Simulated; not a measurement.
Zincblende alloy of GaAs and GaSb (2 of 32 As sites exchanged), 64 atoms

PAW, plane waves. PBEsol relaxation of volume and atoms (shape held) at the single k point (¼, ¼, ¼) without its symmetry partners; single points on the relaxed atoms at the Γ point alone, onto which points of the small cell's zone fold. Arrangement: quasirandom. No spin–orbit coupling unless named.

Relaxed structure:

```
CELL_PARAMETERS angstrom
11.37495 0.00000 0.00000
0.00000 11.37495 0.00000
0.00000 0.00000 11.37495
ATOMIC_POSITIONS crystal
Ga 0.00155 0.99847 0.00230
Ga 0.00082 0.99958 0.50025
Ga 0.00019 0.49965 0.00019
Ga 0.00736 0.50687 0.49379
Ga 0.50039 0.99982 0.00030
Ga 0.49322 0.99271 0.49366
Ga 0.49899 0.50105 0.00229
Ga 0.50011 0.50029 0.50022
Ga 0.25025 0.24996 0.00199
Ga 0.25051 0.24983 0.50023
Ga 0.25027 0.74970 0.00009
Ga 0.25044 0.74981 0.49990
Ga 0.75029 0.24974 0.00093
Ga 0.75045 0.24981 0.48571
Ga 0.75057 0.74962 0.00197
Ga 0.75038 0.74994 0.50021
Ga 0.24944 0.99962 0.24919
Ga 0.25120 0.99855 0.75030
Ga 0.25122 0.49982 0.24905
Ga 0.24924 0.50076 0.75011
Ga 0.75009 0.99864 0.24890
Ga 0.75695 0.99323 0.75664
Ga 0.75042 0.50100 0.24860
Ga 0.74331 0.50633 0.75663
Ga 0.00163 0.24986 0.24860
Ga 0.00685 0.24289 0.75659
Ga 0.00042 0.75074 0.24906
Ga 0.00130 0.74875 0.75005
Ga 0.49923 0.24961 0.24893
Ga 0.49375 0.25644 0.75657
Ga 0.50021 0.74889 0.24916
Ga 0.49906 0.75080 0.75022
As 0.12568 0.12445 0.12498
As 0.12756 0.12262 0.62522
As 0.12529 0.62475 0.12491
As 0.12721 0.62667 0.62486
As 0.62509 0.12455 0.12518
As 0.62505 0.62510 0.12499
As 0.62312 0.62706 0.62521
As 0.37507 0.37476 0.12515
As 0.37323 0.37699 0.62517
As 0.37517 0.87462 0.12500
As 0.37334 0.87290 0.62472
As 0.87547 0.37489 0.12503
As 0.87529 0.87451 0.12513
As 0.87747 0.87271 0.62516
As 0.37328 0.12446 0.37301
As 0.37329 0.12470 0.87720
As 0.37513 0.62487 0.37469
As 0.37491 0.62484 0.87522
As 0.87768 0.12240 0.37046
As 0.87732 0.12262 0.87951
As 0.87541 0.62680 0.37293
As 0.87540 0.62638 0.87689
As 0.12733 0.37487 0.37300
As 0.12696 0.37481 0.87698
As 0.12545 0.87458 0.37479
As 0.12534 0.87432 0.87530
As 0.62302 0.37710 0.37056
As 0.62311 0.37673 0.87956
As 0.62498 0.87274 0.37305
As 0.62529 0.87269 0.87724
Sb 0.62387 0.12334 0.62504
Sb 0.87670 0.37624 0.62553
```

Q: What are the mean bond lengths by pair (pairs within 1.2 times the sum of covalent radii, less contacts 15 % beyond the pair's median; cation–cation pairs of compounds aside; long ionic contacts are cut short by that bound)?

A: As–Ga 2.455 ± 0.008 Å (standard deviation, 120 bonds); Ga–Sb 2.586 ± 0.006 Å (standard deviation, 8 bonds).

Q: What gap lies between the top filled and the lowest empty level in the single points?

A: HSE06 1.29 eV (34 s on NVIDIA GB200).
